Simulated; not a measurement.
Input

```yaml
crystal:
  lattice:
    - [5.2552522541, 0.0, 0.0]
    - [0.0, 5.2552522541, 0.0]
    - [0.0, 0.0, 5.2552522541]
  atoms:
    - { symbol: Au, position: [1.0, 1.0, 0.0] }
    - { symbol: Au, position: [0.5, 0.5, 0.5] }
    - { symbol: Au, position: [0.25, 0.0, 0.5] }
    - { symbol: Au, position: [0.75, 1.0, 0.5] }
    - { symbol: Au, position: [0.5, 0.25, 0.0] }
    - { symbol: Au, position: [0.5, 0.75, 0.0] }
    - { symbol: Au, position: [0.0, 0.5, 0.25] }
    - { symbol: Au, position: [0.0, 0.5, 0.75] }
hamiltonian:
  xc: r2scan
  pseudopotentials:
    kind: paw
    paw:
      Au: "pseudopotentials/Au.paw"
basis:
  ecutwfc: 500
  fft_grid_basis: typed
kpoints:
  mp_grid: { grid: [7, 7, 7], shift: [0, 0, 0] }
magnetization:
  spin_polarized: false
scf:
  occupations: { method: fermi_dirac, width: 0.1 }
```

Terminal output

```
Engine: dft, x86_64-unknown-linux-gnu
Pseudopotentials: kind: paw
Pseudopotential: Au, paw, valence charge 19, recommended cutoff 500 eV (meta_gga) 
Functional definition: r2SCAN
  parameter k0 = 0.174
  parameter k1 = 0.065
  parameter a1 = 4.9479
  exchange = r2scan_x(k0 = k0, k1 = k1, a1 = a1)
  correlation = r2scan_c
Crystal: 8 atoms, lattice volume = 145.138 Å³
Basis set: ecut = 500 eV, 3743 PW (Γ), exchange–correlation on 160×160×160 points (64 copies of the dense FFT grid, shifted against one another)
Bands: 85, of which v1, the nominal top of the filled ones, is band 76 counted from 1 (75 counted from 0)
Symmetry: 48 space group operations
Space group: Pm-3n (ITA 223), of the structure as read, at distance tolerance 5.3e-5 Å
k-points: 20 of 343
Non-local potential: Au, projectors of the file, l = 0: 3, l = 1: 2, l = 2: 2, l = 3: 1
PAW form: soft (Blöchl's): semilocal exchange-correlation on the pseudo side does not see the compensation charge
PAW frozen core: Au, regenerated for the run's functional (the file was generated under x = pbe(κ = 0.804, μ = 0.2195149727645171), c = pbe(β = 0.06672455060314922))
PAW one-centre angular grid: Au, 590 points (default); XC on 160 Gauss nodes
Initial density: superposition of atomic densities (neutral atoms: chi_scale 0, normalization atom), corrected by the library's trained network
Initial wavefunctions: pseudopotential atomic-orbital guess
Functional: x = r2scan, c = r2scan; τ floored in thin density (d = 2e-4 eV/Å³)
SCF iter   1: F=—  HF=-105307.202394 eV  |F-HF|=—  |Δ(HF+E_count)|=         —  Δρ=1.60e-2  dr2=3.91e-1  dr2_τ=2.94e-2  ethr=1.77e-3  ⟨swp⟩=5.2  Hψ=5216  notcnv=0  defer=11
SCF iter   2: F=—  HF=-105307.105458 eV  |F-HF|=—  |Δ(HF+E_count)|=   9.69e-2  Δρ=6.52e-3  dr2=6.08e-2  dr2_τ=9.89e-3  ethr=2.57e-4  ⟨swp⟩=2.0  Hψ=2721  notcnv=0  defer=13
SCF iter   3: F=—  HF=-105307.106471 eV  |F-HF|=—  |Δ(HF+E_count)|=   1.01e-3  Δρ=2.26e-3  dr2=6.25e-3  dr2_τ=2.76e-4  ethr=4.00e-5  ⟨swp⟩=2.0  Hψ=2441  notcnv=0  defer=13
SCF iter   4: F=—  HF=-105307.108096 eV  |F-HF|=—  |Δ(HF+E_count)|=   1.63e-3  Δρ=6.39e-4  dr2=3.77e-4  dr2_τ=3.88e-5  ethr=4.11e-6  ⟨swp⟩=2.0  Hψ=3186  notcnv=0  defer=13
SCF iter   5: F=—  HF=-105307.108220 eV  |F-HF|=—  |Δ(HF+E_count)|=   1.24e-4  Δρ=1.73e-4  dr2=5.66e-5  dr2_τ=2.63e-6  ethr=2.48e-7  ⟨swp⟩=2.9  Hψ=3633  notcnv=0  defer=13
SCF iter   6: F=—  HF=-105307.108225 eV  |F-HF|=—  |Δ(HF+E_count)|=   5.07e-6  Δρ=3.94e-5  dr2=2.47e-6  dr2_τ=1.37e-7  ethr=3.72e-8  ⟨swp⟩=2.0  Hψ=2544  notcnv=0  defer=13
SCF iter   7: F=—  HF=-105307.108225 eV  |F-HF|=—  |Δ(HF+E_count)|=   1.54e-7  Δρ=1.11e-5  dr2=1.98e-7  dr2_τ=2.51e-8  ethr=1.63e-9  ⟨swp⟩=2.0  Hψ=2798  notcnv=0  defer=13
SCF iter   8: F=-105307.108225 eV  HF=-105307.108225 eV  |F-HF|=6.21e-9  |Δ(HF+E_count)|=   8.48e-8  Δρ=5.20e-6  dr2=4.07e-8  dr2_τ=2.06e-9  ethr=6.58e-11  ⟨swp⟩=2.6  Hψ=3334  notcnv=0
SCF 1 converged in 8 iterations: F = -105307.108225 eV  dr2 = 4.07e-8
SCF converged after 8 iterations
Free energy (F): -105307.108225 eV
Harris-Foulkes:  -105307.108225 eV  (|F-HF|=6.21e-9)
Internal energy: -105307.044993 eV  (E = F + TS)
E sigma→0 (E₀):  -105307.076609 eV
Entropy (-TS):   -0.063232 eV (-7.904 meV/atom)
Fermi energy:    18.841402 eV
--- Per-component energies (eV) ---
  E_band       = -2022.486106
  E_kinetic    = 4843.714851
  E_local      = -14534.315985  (includes V_loc(G=0)·N_el)
  E_nonlocal   = 609.040198
  E_hartree    = 6174.008712
  E_xc         = -1742.417408
  E_vxc        = -2450.451094  (∫ρ·V_xc dr)
  E_paw        = -77851.823062  (= ΣΔE_a)
  E_vpaw       = -3005.858625  (= ΣTr[D̂ρ^β])
  E_aug_tail   = 0.005430  (compensation charges beyond the density's cutoff)
  E_vtau       = 167.335113  (kinetic-family band-sum trace: ∫τ·v_τ [+ j·A + Jᵃ·Aᵃ] dr)
  E_ewald      = -22803.847138
  E_core_change = -1.410590  (= ΣΔE_core)
  E_smearing   = -0.063232  (= −TS)
  E_closure    = -0.000000  (closes the sum)
  Σ components = -105307.108225   (vs F -105307.108225, Δ=0.00e0)
```

Cost: the run behind this (8 atoms in its input) took 29 s of wall time on 2 threads (processor not recorded). The program was a development build.
